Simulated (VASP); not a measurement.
## ZrF3: relaxation of cell and atoms with PBE

ZrF3:

```xyz
4
Lattice="3.6755 0.0000 0.0000 0.0000 3.6755 0.0000 0.0000 0.0000 3.6755" Properties=species:S:1:pos:R:3 pbc="T T T"
Zr    0.0000    0.0000    0.0000
F     0.0000    1.8378    1.8378
F     1.8378    0.0000    1.8378
F     1.8378    1.8378    0.0000
```

The cell was built by a generator and needn't be a form met in nature.

The cell isn't the ideal one: species swapped into the YPb3 type (Pm-3m, No. 221).

```json
{"Program": "VASP 6.6.1", "Task": "relaxation of cell and atoms", "Functional": "PBE", "Potentials or basis": "VASP PAW PBE potentials, release 64 (Zr_sv, F)", "Cutoff": "600 eV", "k mesh": "6 × 6 × 6", "Occupations": "gaussian, width 0.1 eV", "Spin": "no spin polarisation", "Dipole correction": "no", "Further INCAR settings": "ALGO = Fast; EDIFF = 1e-06; IBRION = 2; EDIFFG = -0.04; NSW = 90; ISIF = 3"}
```

```json
{"Relaxed volume": "10.12 Å³/atom", "Relaxed cell": "a = 3.434 Å, b = 3.434 Å, c = 3.434 Å, α = 90.00°, β = 90.00°, γ = 90.00°", "Space group after relaxing (to 0.05 Å)": "Pm-3m (No. 221)", "Energy gained by relaxing": "183.4 meV/atom", "Ionic steps": "3", "Pressure after relaxing": "0.1 GPa", "Band gap on the k mesh": "none (metal or under the smearing width)"}
```

Step by step:
| step | energy change (eV) | largest force (eV/Å) | pressure (GPa) | volume (Å³) |
| --- | --- | --- | --- | --- |
| 1 | 0.0000 | 0.0000 | -21.24 | 49.65 |
| 2 | -0.6901 | 0.0000 | 8.24 | 38.74 |
| 3 | -0.7337 | 0.0000 | 0.06 | 40.49 |

Final structure:
```xyz
4
Lattice="3.4340 0.0000 0.0000 0.0000 3.4340 0.0000 0.0000 0.0000 3.4340" Properties=species:S:1:pos:R:3 pbc="T T T"
Zr    0.0000    0.0000    0.0000
F     0.0000    1.7170    1.7170
F     1.7170    0.0000    1.7170
F     1.7170    1.7170    0.0000
```

Levels at points of the mesh, in eV from the Fermi level:
```tsv
k point	band 12	band 13	band 14	band 15	band 16	band 17	band 18	band 19	band 20
(0.00, 0.00, 0.00)	-6.79	-6.79	-4.86	-4.86	-4.86	-2.04	-2.04	0.45	2.13
(0.50, 0.00, 0.00)	-7.20	-7.20	-6.37	-5.32	-5.32	0.24	0.38	0.63	2.44
(0.50, 0.50, 0.00)	-7.38	-7.38	-6.23	-5.76	-4.58	0.75	0.79	2.37	2.37
(0.50, 0.50, 0.50)	-5.54	-5.54	-5.54	-4.55	-4.55	0.17	0.17	0.17	1.63
```

It took 2.1 min on 1 thread of AMD EPYC 7R13 Processor (Zen 3) (shared host), peak memory 0.15 GiB.

Caveat: the volume moved by over 15 % at a fixed basis, so the end points are rough; an odd number of electrons without spin polarisation forces a metal; a magnetic or distorted state may lie lower.
